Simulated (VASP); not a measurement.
**Mn: single point with r2SCAN**

Mn:

```
Mn
1.0
     0.00000    2.44727    2.44727
     2.44727    0.00000    2.44727
     2.44727    2.44727    0.00000
Mn
2
Cartesian
  2.4473 2.4473 2.4473
  3.6709 3.6709 3.6709
```

The cell was built by a generator and needn't be a form met in nature.

| Item | Value |
| --- | --- |
| Program | VASP 6.6.1 |
| Task | single point |
| Functional | r2SCAN |
| Potentials or basis | VASP PAW PBE potentials, release 64 (Mn_pv) |
| Cutoff | 520 eV |
| k mesh | 20 × 20 × 20 |
| Occupations | gaussian, width 0.1 eV |
| Spin | no spin polarisation |
| Dipole correction | no |
| Further INCAR settings | ALGO = Normal; EDIFF = 1e-06; NBANDS = 20 |

```
Pressure               : 0.9 GPa
Band gap on the k mesh : none (metal or under the smearing width)
```

Levels at points of the mesh, in eV from the Fermi level:
| k point | band 11 | band 12 | band 13 | band 14 | band 15 | band 16 |
| --- | --- | --- | --- | --- | --- | --- |
| (0.00, 0.00, 0.00) | -1.97 | -1.97 | 0.47 | 0.47 | 0.47 | 2.53 |
| (0.50, 0.00, 0.00) | -1.98 | -1.98 | -0.62 | 1.21 | 1.21 | 2.12 |
| (0.50, 0.50, 0.00) | -0.71 | -0.71 | 0.14 | 0.14 | 2.33 | 2.33 |

It took 3.8 min on 1 thread of Intel(R) Xeon(R) 6975P-C (Granite Rapids) (shared host), peak memory 0.24 GiB.

Caveat: the PAW data sets were made with another functional, which shifts forces and pressure a little; the run has no spin polarisation. Spin polarisation is off, so any magnetic state and its effect on volume and gap are missing.
